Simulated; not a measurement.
**As started on an Al site in zincblende AlAs, 64 atoms, charge 0**

All numbers come from an electronic-structure code (PAW, plane waves, no spin–orbit coupling) at the single k point (¼, ¼, ¼) without its symmetry partners. The atoms were relaxed with PBEsol in a fixed cell; other functionals are single points on those atoms unless said otherwise. The valence top and gap of the host come from its small cell on a dense mesh, with the band extrema sought between the mesh points, lined up by the mean potential, PBEsol gap 1.34 eV, HSE06 gap 2.09 eV.

Relaxed structure:

```
Al As
1.0
    11.34820    0.00000    0.00000
     0.00000   11.34820    0.00000
     0.00000    0.00000   11.34820
Al As
31 33
Cartesian
  0.0025 0.0024 0.0040
  11.3252 11.3245 5.6638
  11.3255 5.6627 11.3276
  0.0154 5.6806 5.6825
  5.6618 11.3244 11.3277
  5.6810 0.0155 5.6828
  5.6803 5.6808 0.0170
  2.8469 2.8477 0.0187
  2.8311 2.8316 5.7036
  2.8243 8.5178 0.0073
  2.8075 8.5614 5.6878
  8.5174 2.8239 0.0071
  8.5624 2.8079 5.6866
  8.5083 8.5084 11.3362
  8.4976 8.4975 5.6378
  2.8470 0.0187 2.8485
  2.8254 0.0067 8.5195
  2.8322 5.7015 2.8332
  2.8078 5.6863 8.5639
  8.5171 0.0060 2.8265
  8.5076 11.3357 8.5098
  8.5624 5.6853 2.8090
  8.4966 5.6367 8.4984
  0.0179 2.8476 2.8485
  0.0065 2.8247 8.5184
  0.0058 8.5177 2.8266
  11.3350 8.5082 8.5099
  5.7020 2.8313 2.8337
  5.6860 2.8083 8.5637
  5.6869 8.5611 2.8086
  5.6364 8.4972 8.4980
  5.6048 5.6060 5.6076
  1.4239 1.4250 1.4253
  1.3971 1.3962 7.0873
  1.3975 7.0866 1.3995
  1.4294 7.1023 7.1046
  7.0858 1.3969 1.3989
  7.1028 1.4308 7.1039
  7.1033 7.1018 1.4306
  7.0754 7.0759 7.0766
  4.2690 4.2683 1.4432
  4.1878 4.1886 7.2513
  4.2435 9.9482 1.4109
  4.2520 9.9524 7.0970
  9.9486 4.2437 1.4093
  9.9518 4.2525 7.0978
  9.9271 9.9275 1.4104
  9.9052 9.9055 7.0868
  4.2686 1.4415 4.2708
  4.2447 1.4086 9.9508
  4.1895 7.2485 4.1905
  4.2522 7.0967 9.9536
  9.9492 1.4083 4.2454
  9.9276 1.4088 9.9283
  9.9521 7.0958 4.2540
  9.9055 7.0843 9.9074
  1.4417 4.2688 4.2703
  1.4079 4.2444 9.9501
  1.4093 9.9487 4.2454
  1.4088 9.9276 9.9285
  7.2493 4.1895 4.1901
  7.0962 4.2525 9.9541
  7.0955 9.9519 4.2539
  7.0843 9.9054 9.9069
```

Chemical potentials μ are those of reference phases of the elements at zero temperature by the same functional (the usual solids, diamond for C, grey Sn, and the molecules H2, N2, O2, F2, Cl2, Br2 and S8).

```
functional  E(defect) − E(host) − Σ nμ + q·E_VBM (eV)  monopole (eV)  alignment (eV)  formation energy at E_F = VBM (eV)  moment (μB)              wall time, shared host
    PBEsol                                       2.16           0.00            0.00                                2.16  0 (no spin)  4.7 s on NVIDIA GB200 (relaxation)
```

Task: Estimate the formation energy and moment that HSE06 gives on these atoms.

Result: 2.70 eV at E_F = VBM, moment 0 (no spin).

HSE06 one-electron levels near the gap (the ten most localised at most), from the host's valence top:

| level (eV) | spin | filling | atoms sharing it | element of the atom with most weight |
| --- | --- | --- | --- | --- |
| -0.21 | both | 2.00 | 52.1 | spread |
| -0.21 | both | 2.00 | 52.1 | spread |
| 1.00 | both | 2.00 | 11.4 | As |

All elements are taken at their own reference at once; growth conditions shift these energies, within the limits that competing phases set.

One k point and a cell of this size can leave errors of several tenths of an eV in such numbers.

The relaxed atoms describe an arsenic antisite, with As on the Al site bonded to four As neighbours. HSE06 places a doubly filled, As-centred level at 1.00 eV, near the middle of its 2.09 eV gap. Group 15 arsenic brings two more valence electrons than the group 13 aluminium it replaces. With the four bonds already filled, the pair enters an antibonding combination of the antisite s orbital and its neighbours' hybrids. This occupation probably helps push the neighbours outward, leaving the As–As bonds longer than the host's Al–As bonds.

The antisite also sits slightly off centre along a trigonal axis, whereas the neutral ground state is known to keep tetrahedral symmetry. The likely cause is the single k point, which itself singles out that axis, so the shift is no evidence of a real distortion or of the metastable configuration known for such antisites. The deep filled level fits the double donor expected from electron counting, but ionisation energies would require the relaxed positive charge states.
